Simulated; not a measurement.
Energy ranking of AlV3N4 structures

Theory: DFT PBE, scalar-relativistic, plane waves, PAW. All cells share a 420 eV cutoff and Γ-centred k meshes spaced at most about 0.3 Å⁻¹ (about 0.25 or finer for metals, 2π included). Spin is collinear in cells that carry moments; the others ran without spin or lost their moments.

Formation energies are uncorrected and refer to the elements' standard structures at the same level (N₂ as a molecule).

Temperature and zero-point effects are left out. The comparison covers the computed candidates alone. Another magnetic order may lie lower.

Invented guesses were relaxed alike, and ends that match in structure, energy and magnetic state were merged. ΔE counts from the first row. Coordination counts N atoms around Al and V (those within 1.25 times the shortest such distance or 1.15 times the sum of covalent radii). The ends were matched against large subsets of the Crystallography Open Database and the Materials Project, so a missing match doesn't prove that a structure is unreported.

| # | reached from | type and space group | atoms | Å³/atom | coordination | ΔE (meV/atom) | gap on mesh (eV) | moments | in databases |
| --- | --- | --- | --- | --- | --- | --- | --- | --- | --- |
| 1 | Al and V ordered on rock salt sites | P4/mmm (No. 123) | 8 | 8.7 | Al 6, V 6 | 0 | 0.00 | opposed, 0.6 μB | no match |
| 2 | Al and V ordered on rock salt sites | Pm-3m (No. 221) | 8 | 8.7 | Al 6, V 6 | 83 | 0.00 | parallel, 0.3 μB | no match |
| 3 | Al and V ordered on zinc blende sites | P-43m (No. 215) | 8 | 10.8 | Al 4, V 4 | 165 | 0.00 | none | no match |

The lowest: Space group P4/mmm (No. 123), tetragonal, a = 2.892 Å, c = 8.366 Å. Around Al lie 6 N at 2.04 Å, 4 Al at 2.89 Å and 8 V at 3.01 Å; V on a site of symmetry 4mm is surrounded by 5 N at 1.98–2.05 Å, 1 N at 2.21 Å, 8 V at 2.84–2.89 Å and 4 Al at 3.01 Å; V on a site of symmetry 4/mmm has 6 N at 2.04–2.15 Å; N on a site of symmetry 4/mmm has 4 Al at 2.04 Å and 2 V at 2.21 Å; around N on a site of symmetry 4mm lie 1 Al at 2.04 Å and 5 V at 2.05–2.15 Å; 1 more site not described. Its energy over the elements is −1.00 eV/atom. A negative formation energy is needed for stability but isn't enough: competing phases decide. An observed structure of this formula, if there is one, may be missing.

```
CELL_PARAMETERS angstrom
2.89194 0.00000 0.00000
0.00000 2.89194 0.00000
0.00000 0.00000 8.36612
ATOMIC_POSITIONS crystal
Al 0.50000 0.50000 0.00000
V 0.00000 0.00000 0.73619
V 0.00000 0.00000 0.26381
V 0.50000 0.50000 0.50000
N 0.00000 0.00000 0.00000
N 0.50000 0.50000 0.24335
N 0.00000 0.00000 0.50000
N 0.50000 0.50000 0.75665
```

The second: Space group Pm-3m (No. 221), cubic, a = 4.118 Å. Around Al lie 6 N at 2.06 Å and 12 V at 2.91 Å; around V lie 6 N at 2.06 Å, 4 Al at 2.91 Å and 8 V at 2.91 Å; N on a site of symmetry 4/mmm has 2 Al at 2.06 Å and 4 V at 2.06 Å; N on a site of symmetry m-3m is surrounded by 6 V at 2.06 Å. Counting N atoms around Al and V, the first and the second both have Al 6, V 6. Cells relaxed within their symmetry can be saddle points.

```cif
data_structure
_symmetry_space_group_name_H-M 'P 1'
_symmetry_Int_Tables_number 1
_cell_length_a 4.1180
_cell_length_b 4.1180
_cell_length_c 4.1180
_cell_angle_alpha 90.000
_cell_angle_beta 90.000
_cell_angle_gamma 90.000
_cell_volume 69.83
loop_
_atom_site_label
_atom_site_type_symbol
_atom_site_fract_x
_atom_site_fract_y
_atom_site_fract_z
_atom_site_occupancy
Al1 Al 0.50000 0.50000 0.50000 1
V1 V 0.50000 0.00000 0.00000 1
V2 V 0.00000 0.00000 0.50000 1
V3 V 0.00000 0.50000 0.00000 1
N1 N 0.00000 0.50000 0.50000 1
N2 N 0.50000 0.50000 0.00000 1
N3 N 0.00000 0.00000 0.00000 1
N4 N 0.50000 0.00000 0.50000 1
```

Some types were kept out of the candidates beforehand, so the set may lack a known form.
